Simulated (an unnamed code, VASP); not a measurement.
## Cross-check of Al26N27 (V_Al) between VASP and the unnamed code

Aim: how closely do two programs agree when they are given the same cell, functional and k mesh? Of the first pair: The structure shown is the start of the unnamed-code relaxation below; VASP solves that cell, so the two are compared at the walk's first step.

Calculated with the unnamed code; plane waves, with VASP 6.6.1 beside it; r2SCAN.

## Step 1: The structure

The cell holds 53 atoms: 26 Al and 27 N. Cell: a = 8.991 Å, b = 8.991 Å, c = 8.991 Å, α = 60.0°, β = 60.0°, γ = 60.0°. It derives from AlN (AlN (F-43m)). Nearest the centre at fractional (0.333, 0.667, 0.667): N41 at 1.79 Å, N43 at 1.82 Å, N44 at 1.84 Å, N35 at 1.87 Å, Al23 at 2.96 Å, Al17 at 2.96 Å, Al12 at 2.98 Å, Al3 at 2.99 Å.

Structure file:

```cif
data_structure
_symmetry_space_group_name_H-M 'P 1'
_symmetry_Int_Tables_number 1
_cell_length_a 8.9910
_cell_length_b 8.9910
_cell_length_c 8.9910
_cell_angle_alpha 60.000
_cell_angle_beta 60.000
_cell_angle_gamma 60.000
_cell_volume 513.93
loop_
_atom_site_label
_atom_site_type_symbol
_atom_site_fract_x
_atom_site_fract_y
_atom_site_fract_z
_atom_site_occupancy
Al1 Al 0.00578 0.00121 0.99538 1
Al2 Al 0.00045 0.99513 0.33179 1
Al3 Al 0.00466 0.00241 0.66530 1
Al4 Al 0.99421 0.33398 0.99985 1
Al5 Al 0.00024 0.32884 0.33949 1
Al6 Al 0.99616 0.33452 0.67259 1
Al7 Al 0.99822 0.67216 0.00143 1
Al8 Al 0.00188 0.66115 0.33190 1
Al9 Al 0.99387 0.66942 0.67070 1
Al10 Al 0.32712 0.99958 0.00257 1
Al11 Al 0.33051 0.00663 0.33260 1
Al12 Al 0.33688 0.99998 0.66026 1
Al13 Al 0.33219 0.33690 0.00353 1
Al14 Al 0.33822 0.33523 0.33232 1
Al15 Al 0.32798 0.33117 0.67078 1
Al16 Al 0.32663 0.66972 0.00253 1
Al17 Al 0.32860 0.66683 0.33943 1
Al18 Al 0.67122 0.00324 0.99573 1
Al19 Al 0.67035 0.00417 0.32961 1
Al20 Al 0.66740 0.99356 0.66817 1
Al21 Al 0.66889 0.33834 0.99469 1
Al22 Al 0.67010 0.32707 0.33659 1
Al23 Al 0.66037 0.33637 0.67026 1
Al24 Al 0.66164 0.66741 0.00581 1
Al25 Al 0.67323 0.66575 0.33151 1
Al26 Al 0.66990 0.66669 0.66984 1
N27 N 0.07942 0.08598 0.08837 1
N28 N 0.07861 0.08241 0.41612 1
N29 N 0.08143 0.08724 0.75352 1
N30 N 0.08878 0.41147 0.08482 1
N31 N 0.08623 0.41975 0.41728 1
N32 N 0.08156 0.41789 0.75562 1
N33 N 0.08465 0.74705 0.08915 1
N34 N 0.08083 0.75665 0.41579 1
N35 N 0.07838 0.74883 0.75600 1
N36 N 0.41506 0.07763 0.08717 1
N37 N 0.41023 0.08353 0.42044 1
N38 N 0.41043 0.08551 0.74979 1
N39 N 0.41197 0.42204 0.08530 1
N40 N 0.41231 0.42109 0.41322 1
N41 N 0.41578 0.42325 0.74803 1
N42 N 0.41408 0.74879 0.08041 1
N43 N 0.41742 0.75322 0.41932 1
N44 N 0.42083 0.75270 0.74395 1
N45 N 0.74526 0.08319 0.08207 1
N46 N 0.75313 0.07852 0.42122 1
N47 N 0.74824 0.08288 0.74581 1
N48 N 0.74537 0.41844 0.08069 1
N49 N 0.74619 0.41808 0.41325 1
N50 N 0.75308 0.41314 0.74576 1
N51 N 0.74911 0.75353 0.07726 1
N52 N 0.74458 0.74825 0.42160 1
N53 N 0.75093 0.75261 0.75312 1
```

## Step 2: unnamed code: relaxation, r2SCAN

The unnamed code runs on its PAW soft_1 files.

The two programs are compared at the cell with which this relaxation starts, whose forces are those of its first step.

input.yaml reads:

```yaml
crystal:
  lattice:
    - [0.0, 2.11918806, 2.11918806]
    - [2.11918806, 0.0, 2.11918806]
    - [2.11918806, 2.11918806, 0.0]
  atoms:
    - { symbol: Al, position: [0.0, 0.0, 0.0] }
    - { symbol: "N", position: [0.25, 0.25, 0.25] }
  supercell: [3, 3, 3]
  defects: [{ vacancy: 34 }]
basis:
  ecutwfc: 500
  xc_grid: 2
hamiltonian:
  xc: r2scan
  pseudopotentials: { kind: paw, paw: { folder: soft_1 } }
kpoints:
  mp_grid: { grid: [1, 1, 1], shift: [0.25, 0.25, 0.25] }
magnetization:
  spin_polarized: true
  initial_magnetization: 3
  spin_locking: { lock_magnetization: hard }
scf:
  occupations: { method: fixed }
  max_iter: 60
output:
  forces: true
  charged_corrections: { epsilon: 4.64, static_epsilon: 8.51 }
relax:
  f_tol: 0.02
  max_steps: 80
  random_displacement: { amplitude: 0.05, seed: 8862 }
checkpoint:
  write: "../q0_M3.relax.run"
  compress: false
  write_wavefunctions: true
  write_every: 100000
```

Started as:

```bash
> dft run input.yaml --threads 8 --pin off --max-ram 15073MiB --backend cpu --events-out ev --progress --plain --runs-dir out
```

Numbers of over 12 decimals in the logs are rounded to 6 here.

Output:

```text
Warning: This run holds its total moment fixed (magnetization.spin_locking.lock_magnetization: hard) and mixes its density by anderson or broyden (scf.mixing.algorithm, typed or taken by auto). Slabs with a fixed moment have converged under broyden above another state at the same moment, at the default mixing steps and at smaller ones, and under scf.lower_state_search: standard, light or off a state that such a mixer [...]
Engine: dft, aarch64-unknown-linux-gnu
Pseudopotentials: kind: paw
Pseudopotential: Al, paw, valence charge 3, recommended cutoff 500 eV (meta_gga), soft_1/Al.paw
Pseudopotential: N, paw, valence charge 5, recommended cutoff 500 eV (meta_gga), soft_1/N.paw
Functional definition: r2SCAN
  parameter k0 = 0.174
  parameter k1 = 0.065
  parameter a1 = 4.9479
  exchange = r2scan_x(k0 = k0, k1 = k1, a1 = a1)
  correlation = r2scan_c
Crystal: 53 atoms, lattice volume = 513.928 Å³
Basis set: ecut = 500 eV, 13107 PW (Γ), exchange–correlation on 144×144×144 points (8 copies of the dense FFT grid, shifted against one another)
Bands: 161, of which v1, the nominal top of the filled ones, is band 107 counted from 1 (106 counted from 0)
Symmetry: 1 space group operations
k-points: 1
Non-local potential: Al, projectors of the file, l = 0: 2, l = 1: 2, l = 2: 1
Non-local potential: N, projectors of the file, l = 0: 2, l = 1: 2, l = 2: 1
PAW form: soft (Blöchl's): semilocal exchange-correlation on the pseudo side does not see the compensation charge
PAW frozen core: Al, regenerated for the run's functional (the file was generated under x = pbe(κ = 0.804, μ = 0.219515), c = pbe(β = 0.066725))
PAW frozen core: N, regenerated for the run's functional (the file was generated under x = pbe(κ = 0.804, μ = 0.219515), c = pbe(β = 0.066725))
PAW one-centre angular grid: Al, 302 points (default); XC on 160 Gauss nodes
PAW one-centre angular grid: N, 302 points (default); XC on 160 Gauss nodes
Initial density: superposition of atomic densities (chi_scale 0.1, normalization cell, long waves kept (reshape's long-wave potential 0.14 eV rms))
Starting moments: Σ|m| = 3 μB on 53 of 53 sites
Initial wavefunctions: pseudopotential atomic-orbital guess
Functional: x = r2scan, c = r2scan; τ floored in thin density (d = 2e-4 eV/Å³)
SCF iter   1: F=—  HF=-24540.111776 eV  |F-HF|=—  |Δ(HF+E_count)|=         —  Δρ=7.85e-2 (↑7.55e-2 ↓7.85e-2)  dr2=1.33e2  dr2_τ=4.22e0  dr2_m=1.52e0  M=3.000 μB ∫|m|=3.036 μB  β_m=1.20  ethr=3.10e-3  ⟨swp⟩=5.0  Hψ=1062  notcnv=0  defer=98
preconditioner: auto → Resta (q_TF=auto, 2.356 Å⁻¹)  ε∞=3.3  [insulator: Δε(μ)=1.382 eV  Ē_g=15.835 eV  n_scr=112 (ndim 8)  ℏωp=23.9 eV  f_vac=0.000  ε∞_Penn≈3.3]
spin=Collinear: Resta preconditioning applied to the charge; magnetization (m = ρ↑ − ρ↓) channel mixes plain (no charge-response kernel on spin).
SCF iter   2: F=—  HF=-24515.148030 eV  |F-HF|=—  |Δ(HF+E_count)|=    2.50e1  Δρ=4.03e-2 (↑4.03e-2 ↓3.99e-2)  dr2=3.84e1  dr2_τ=2.99e-1  dr2_m=9.78e-3  M=3.000 μB ∫|m|=3.295 μB  β_m=1.20  ethr=3.10e-3  ⟨swp⟩=3.0  Hψ=565  notcnv=0  defer=103  κ⁻¹=1.0e0(r=1)
SCF iter   3: F=—  HF=-24509.909492 eV  |F-HF|=—  |Δ(HF+E_count)|=    5.24e0  Δρ=1.90e-2 (↑1.90e-2 ↓1.87e-2)  dr2=4.57e0  dr2_τ=5.17e-2  dr2_m=1.25e-2  M=3.000 μB ∫|m|=3.400 μB  β_m=1.20  ethr=3.10e-3  ⟨swp⟩=3.0  Hψ=511  notcnv=0  defer=103  κ⁻¹=7.3e-2(r=2)
SCF iter   4: F=—  HF=-24510.438497 eV  |F-HF|=—  |Δ(HF+E_count)|=   5.29e-1  Δρ=1.26e-2 (↑1.26e-2 ↓1.26e-2)  dr2=1.57e0  dr2_τ=2.47e-2  dr2_m=2.16e-3  M=3.000 μB ∫|m|=3.389 μB  β_m=1.20  ethr=2.14e-3  ⟨swp⟩=2.5  Hψ=387  notcnv=0  defer=103  κ⁻¹=6.2e-3(r=3)
SCF iter   5: F=—  HF=-24510.621993 eV  |F-HF|=—  |Δ(HF+E_count)|=   1.83e-1  Δρ=2.45e-3 (↑2.14e-3 ↓2.45e-3)  dr2=5.14e-2  dr2_τ=1.33e-3  dr2_m=3.84e-3  M=3.000 μB ∫|m|=3.351 μB  β_m=1.20  ethr=7.37e-4  ⟨swp⟩=2.0  Hψ=366  notcnv=0  defer=103  κ⁻¹=6.8e-4(r=4)
SCF iter   6: F=—  HF=-24510.638983 eV  |F-HF|=—  |Δ(HF+E_count)|=   1.70e-2  Δρ=1.14e-3 (↑1.14e-3 ↓1.09e-3)  dr2=1.35e-2  dr2_τ=2.59e-4  dr2_m=1.59e-4  M=3.000 μB ∫|m|=3.365 μB  β_m=1.20  ethr=2.41e-5  ⟨swp⟩=2.0  Hψ=406  notcnv=0  defer=105  κ⁻¹=1.9e-4(r=5)
SCF iter   7: F=—  HF=-24510.642384 eV  |F-HF|=—  |Δ(HF+E_count)|=   3.40e-3  Δρ=5.93e-4 (↑5.34e-4 ↓5.93e-4)  dr2=3.14e-3  dr2_τ=5.19e-5  dr2_m=4.74e-5  M=3.000 μB ∫|m|=3.371 μB  β_m=1.20  ethr=6.35e-6  ⟨swp⟩=2.0  Hψ=410  notcnv=0  defer=105  κ⁻¹=1.8e-5(r=6)
[...]
atom  33  Al     0.00131498    -0.00246699    -0.00103949
  atom  34  N     -0.00063799    -0.00110908     0.00068225
  atom  35  N     -0.00056029    -0.00024248     0.00174553
  atom  36  Al    -0.00187032    -0.00028471    -0.00047108
  atom  37  N     -0.00032516    -0.00009864     0.00080171
  atom  38  Al     0.00169235     0.00106962    -0.00160974
  atom  39  N      0.00058266     0.00188385     0.00112609
  atom  40  Al    -0.00008347     0.00043359     0.00155240
  atom  41  N     -0.00078474     0.00077614    -0.00025530
  atom  42  Al    -0.00095225    -0.00017140     0.00064617
  atom  43  N      0.00163558     0.00038919     0.00167419
  atom  44  Al     0.00009547    -0.00000789    -0.00122896
  atom  45  N      0.00142581     0.00164504     0.00013248
  atom  46  Al    -0.00060975    -0.00344198    -0.00252968
  atom  47  N      0.00122462     0.00172403     0.00083727
  atom  48  Al    -0.00196001    -0.00019242     0.00142758
  atom  49  N     -0.00020196    -0.00081025     0.00129749
  atom  50  Al    -0.00021089     0.00056335    -0.00206761
  atom  51  N      0.00166707     0.00108610    -0.00172482
  atom  52  Al     0.00220405    -0.00082637     0.00002027
  atom  53  N      0.00045080    -0.00035326    -0.00090816
  max |Σ_I F_I| component: 1.11e-2 eV/Å
--- Band table (eV) ---
  k-point 0 ↑: bands = [... 103 lower, 6.9711, 7.1060, 7.1061, 7.3121, 7.3125, 12.7143, 12.7889, 12.7890, ... 50 higher]
  k-point 0 ↓: bands = [... 103 lower, 7.2351, 7.2352, 9.1247, 9.3393, 9.3403, 12.7633, 12.8028, 12.8029, ... 50 higher]
--- Relaxed structure (7 steps of the walk, 7 accepted, 0 SCFs on fresh bases) ---
  F+E_penalty+E_count = -24512.67722087 eV   max|allowed force component| = 3.757e-3 eV/Å
  atoms:
    - { symbol: Al, position: [-0.00125799, 0.000520982, 0.000491021] }
    - { symbol: N, position: [0.082158, 0.084114, 0.084068] }
    - { symbol: Al, position: [-0.00114723, 0.000541765, 0.333893] }
    - { symbol: N, position: [0.081727, 0.085292, 0.416806] }
    - { symbol: Al, position: [0.00140716, 0.0022949, 0.664971] }
    - { symbol: N, position: [0.081673, 0.085252, 0.750732] }
    - { symbol: Al, position: [-0.00114692, 0.333941, 0.000496311] }
    - { symbol: N, position: [0.081731, 0.416840, 0.085261] }
    - { symbol: Al, position: [-0.00109988, 0.334016, 0.333974] }
    - { symbol: N, position: [0.082401, 0.417496, 0.417472] }
    - { symbol: Al, position: [-0.00101599, 0.334075, 0.667154] }
    - { symbol: N, position: [0.081910, 0.417016, 0.750779] }
    - { symbol: Al, position: [0.00140041, 0.665000, 0.00228141] }
    - { symbol: N, position: [0.081662, 0.750770, 0.085235] }
    - { symbol: Al, position: [-0.00102599, 0.667174, 0.334062] }
    - { symbol: N, position: [0.081906, 0.750824, 0.416970] }
    - { symbol: Al, position: [0.00105595, 0.665509, 0.665473] }
    - { symbol: N, position: [0.067026, 0.755988, 0.755969] }
    - { symbol: Al, position: [0.331882, 0.000495314, 0.000498772] }
    - { symbol: N, position: [0.415286, 0.084337, 0.084351] }
    - { symbol: Al, position: [0.329900, 0.00225659, 0.336520] }
    - { symbol: N, position: [0.415686, 0.085242, 0.416737] }
    - { symbol: Al, position: [0.329710, 0.00362527, 0.664764] }
    - { symbol: N, position: [0.415268, 0.084297, 0.750349] }
    - { symbol: Al, position: [0.329899, 0.336529, 0.00224042] }
    - { symbol: N, position: [0.415688, 0.416743, 0.085226] }
    - { symbol: Al, position: [0.332091, 0.334071, 0.334047] }
    - { symbol: N, position: [0.415750, 0.416987, 0.416957] }
    - { symbol: Al, position: [0.330417, 0.336189, 0.665452] }
    - { symbol: N, position: [0.420848, 0.402213, 0.755941] }
    - { symbol: Al, position: [0.329704, 0.664770, 0.00363255] }
    - { symbol: N, position: [0.415274, 0.750357, 0.084295] }
    - { symbol: Al, position: [0.330420, 0.665475, 0.336183] }
    - { symbol: N, position: [0.420832, 0.755948, 0.402243] }
    - { symbol: N, position: [0.422042, 0.757162, 0.757177] }
    - { symbol: Al, position: [0.665489, 0.000602092, 0.000567152] }
    - { symbol: N, position: [0.748980, 0.084059, 0.084014] }
    - { symbol: Al, position: [0.665456, 0.000540029, 0.333761] }
    - { symbol: N, position: [0.749014, 0.084108, 0.417213] }
    - { symbol: Al, position: [0.665414, 0.000521446, 0.666928] }
    - { symbol: N, position: [0.749218, 0.084388, 0.750359] }
    - { symbol: Al, position: [0.665446, 0.333816, 0.000494208] }
    - { symbol: N, position: [0.749023, 0.417243, 0.084065] }
    - { symbol: Al, position: [0.665468, 0.333937, 0.333893] }
    - { symbol: N, position: [0.750172, 0.416857, 0.416799] }
    - { symbol: Al, position: [0.667152, 0.336568, 0.664963] }
    - { symbol: N, position: [0.750148, 0.416784, 0.750730] }
    - { symbol: Al, position: [0.665414, 0.666954, 0.000507782] }
    - { symbol: N, position: [0.749218, 0.750391, 0.084359] }
    - { symbol: Al, position: [0.667130, 0.665016, 0.336532] }
    - { symbol: N, position: [0.750149, 0.750783, 0.416737] }
    - { symbol: Al, position: [0.668503, 0.664808, 0.664771] }
    - { symbol: N, position: [0.749169, 0.750377, 0.750353] }
```

Elapsed: 2 min, on 8 threads of Arm Neoverse N1, shared host; peak memory 1.7 GiB.

Reading the cycles: dr2 is the Hartree energy of the density residual (eV), the measure of convergence; HF is the Harris–Foulkes estimate of the energy, which meets the free energy F at convergence.

## Step 3: VASP: single point, r2SCAN, start cell, pair 1

The same cell, functional and mesh now go to VASP, with its own data sets.

Lines of VASP's logs that name or quote its potential files are left out.

INCAR reads:

```
SYSTEM = Al26N27
PREC = Accurate
ENCUT = 580
EDIFF = 1E-06
NELM = 200
ISMEAR = 0
SIGMA = 0.01
LREAL = Auto
ALGO = Normal
METAGGA = R2SCAN
LASPH = .TRUE.
NBANDS = 144
ISPIN = 2
MAGMOM = 0 0 -0 0 -0 -0 -0 -0 -0 -0 -0 -0 -0 -0 -0 -0 -0 -0 0 -0 0 0 -0 -0 -0 -0 -0 -0 -0 -0 -0 -0 -0 -0 0.47 0.07 -0 0.05 -0 -0 0.47 0.05 0.47 0.5 -0 -0 0.07 -0 -0 -0 0.07 -0 0.05
LORBIT = 11
LWAVE = .FALSE.
LCHARG = .FALSE.
ISIF = 2
ISYM = 0
NUPDOWN = 3
GGA_COMPAT = .FALSE.
LMIXTAU = .TRUE.
NCORE = 2
```

POSCAR reads:

```
Al26N27
1.0
    0.0000000000      6.3575641672      6.3575641672
    6.3575641672      0.0000000000      6.3575641672
    6.3575641672      6.3575641672      0.0000000000
Al N
26 27
Direct
    0.0057792574      0.0012146161      0.9953804635
    0.0004464760      0.9951346932      0.3317864271
    0.0046557139      0.0024120873      0.6652986724
    0.9942149227      0.3339821580      0.9998500998
    0.0002423098      0.3288397010      0.3394940960
    0.9961637823      0.3345161675      0.6725877848
    0.9982247132      0.6721570381      0.0014330174
    0.0018768981      0.6611459027      0.3318985770
    0.9938728892      0.6694191971      0.6707034940
    0.3271223766      0.9995785336      0.0025729194
    0.3305085792      0.0066262013      0.3326032494
    0.3368831904      0.9999794733      0.6602639611
    0.3321894116      0.3368954593      0.0035306761
    0.3382194727      0.3352345244      0.3323198861
    0.3279811175      0.3311674007      0.6707819045
    0.3266328023      0.6697192333      0.0025253383
    0.3286028965      0.6668296046      0.3394262241
    0.6712161117      0.0032428300      0.9957305189
    0.6703469108      0.0041713303      0.3296131104
    0.6673971962      0.9935639659      0.6681739088
    0.6688873896      0.3383386221      0.9946897115
    0.6701039719      0.3270686611      0.3365902323
    0.6603738302      0.3363695503      0.6702611075
    0.6616414541      0.6674078135      0.0058077275
    0.6732293041      0.6657490807      0.3315128947
    0.6699014572      0.6666890634      0.6698382255
    0.0794212983      0.0859824589      0.0883656044
    0.0786121834      0.0824076622      0.4161164450
    0.0814331537      0.0872427687      0.7535198032
    0.0887773187      0.4114711910      0.0848201427
    0.0862309032      0.4197539230      0.4172809633
    0.0815567073      0.4178850469      0.7556202145
    0.0846523111      0.7470514453      0.0891526196
    0.0808258456      0.7566464724      0.4157854220
    0.0783827716      0.7488326307      0.7559971671
    0.4150601442      0.0776321697      0.0871696275
    0.4102258241      0.0835349807      0.4204434166
    0.4104329789      0.0855126249      0.7497882640
    0.4119657987      0.4220415130      0.0853026388
    0.4123123151      0.4210936657      0.4132178506
    0.4157818829      0.4232474780      0.7480295715
    0.4140831191      0.7487897683      0.0804075250
    0.4174189879      0.7532199242      0.4193189294
    0.4208324021      0.7526953522      0.7439525384
    0.7452616089      0.0831850825      0.0820727068
    0.7531275146      0.0785189873      0.4212162755
    0.7482378274      0.0828767097      0.7458142577
    0.7453710062      0.4184413920      0.0806860909
    0.7461944347      0.4180753713      0.4132546571
    0.7530819783      0.4131414062      0.7457590479
    0.7491132413      0.7535256230      0.0772623739
    0.7445784070      0.7482452202      0.4216017219
    0.7509347723      0.7526110432      0.7531197286
```

KPOINTS reads:

```
Points of the shifted mesh
1
Reciprocal
 0.2500000000  0.2500000000  0.2500000000 1
```

PAW data sets: Al and N (PBE family, release 64).

Started as:

```bash
> mpirun -np 8 vasp_std
```

Output:

```text
[banner, memory and clock lines left out]
running    8 mpi-ranks, on    1 nodes
[...]
|                                                                             |
|               ----> ADVICE to this user running VASP <----                  |
|                                                                             |
|     You enforced a specific xc type in the INCAR file but a different       |
|     [... a line on the potential file left out ...]
|     I HOPE YOU KNOW WHAT YOU ARE DOING!                                     |
|                                                                             |

 LDA part: xc-table for (None), standard interpolation
 POSCAR, INCAR and KPOINTS ok, starting setup
[...]
entering main loop
       N       E                     dE             d eps       ncg     rms          rms(c)
DAV:   1     0.875427159626E+03    0.87543E+03   -0.11090E+05   576   0.152E+03
DAV:   2    -0.505639776081E+03   -0.13811E+04   -0.13155E+04   704   0.310E+02
DAV:   3    -0.608878818598E+03   -0.10324E+03   -0.10201E+03   680   0.919E+01
DAV:   4    -0.610453551900E+03   -0.15747E+01   -0.15704E+01   672   0.119E+01
[...]
DAV:  19    -0.494379634240E+03   -0.58337E-05   -0.98288E-06   608   0.114E-02    0.631E-03
DAV:  20    -0.494379635311E+03   -0.10705E-05   -0.10662E-06   376   0.428E-03    0.364E-03
DAV:  21    -0.494379635972E+03   -0.66116E-06   -0.11594E-06   352   0.337E-03
   1 F= -.49437964E+03 E0= -.49437964E+03  d E =-.625755E-12  mag=     3.0000
```

OUTCAR, selected parts (step 3):

```text
  FREE ENERGIE OF THE ION-ELECTRON SYSTEM (eV)
  ---------------------------------------------------
  free  energy   TOTEN  =      -494.3796359719 eV

  energy  without entropy=     -494.3796359719  energy(sigma->0) =     -494.37963597

 magnetization (x)
# of ion       s       p       d       tot
------------------------------------------
    1        0.000   0.000   0.000   0.000
    2       -0.000   0.000   0.000   0.000
    3       -0.003  -0.002   0.000  -0.005
    4        0.000   0.000   0.000   0.000
    5       -0.000  -0.000   0.000  -0.001
    6       -0.000  -0.000   0.000  -0.001
    7       -0.003  -0.002   0.000  -0.005
    8       -0.000  -0.000   0.000  -0.001
    9       -0.001  -0.001   0.000  -0.002
   10       -0.000  -0.000   0.000  -0.001
   11       -0.003  -0.001   0.000  -0.003
   12       -0.002  -0.001   0.000  -0.002
   13       -0.002  -0.001   0.000  -0.004
[...]
--------------------------------------------------
tot          0.109   2.036   0.000   2.145
```

The run ends at a pressure of 22.54 GPa, with forces up to 2.4 eV/Å.

## Step 4: Side by side

Known differences besides the potentials themselves: VASP starts from the moments at which the unnamed code ended; VASP keeps PBE cores, the unnamed code makes them for the functional; fixed occupations in the unnamed code, narrow Gaussian smearing in VASP; the cutoff is 500 eV in the unnamed code and 580 eV in VASP (PREC = Accurate, projectors in real space). Total energies have different zeros and are not compared.

Forces on 7 of the 53 atoms, those with the largest forces and the largest differences (eV/Å; atoms numbered as in POSCAR):

```tsv
atom	unnamed code x, y, z	VASP x, y, z
Al7	-1.518, 1.336, -0.734	-1.512, 1.341, -0.748
Al8	2.040, 0.156, 0.136	2.062, 0.146, 0.136
Al9	-1.441, 0.898, 1.279	-1.453, 0.904, 1.286
N34	-0.992, 0.709, -1.779	-1.008, 0.724, -1.805
N37	-0.499, -0.066, 2.266	-0.508, -0.071, 2.294
N40	0.188, 1.995, 0.161	0.196, 2.022, 0.166
N45	0.461, 1.036, 1.778	0.468, 1.048, 1.801
```

The forces differ by 11 meV/Å r.m.s., which is 1.2 % of the r.m.s. force of 0.915 eV/Å (both taken over all components). Moments aren't recorded for both runs of this pair, so they may hold unlike magnetic states.

## Step 5: unnamed code: relaxation, r2SCAN

This run makes the geometry at which the two programs are then compared.

The structure compared here is the end of the unnamed-code relaxation.

This is the run of step 2 again, met here at its other cell.

(Continued in part 2 of 2.)

[Lines on the potential files, build, host, timing and source positions are cut from VASP's logs without a mark.]

[Logs are printed without paths, hosts, clocks, repeated set-up lines and the standing remarks that a program may print on its own settings, such as how far it seeks lower states.]

[Hosts, paths, dates, database ids (printed as entryN), source tags and the programs' standing remarks are cut or masked in the printed files.]

[VASP runs that did not converge can be left out without a line of their own.]
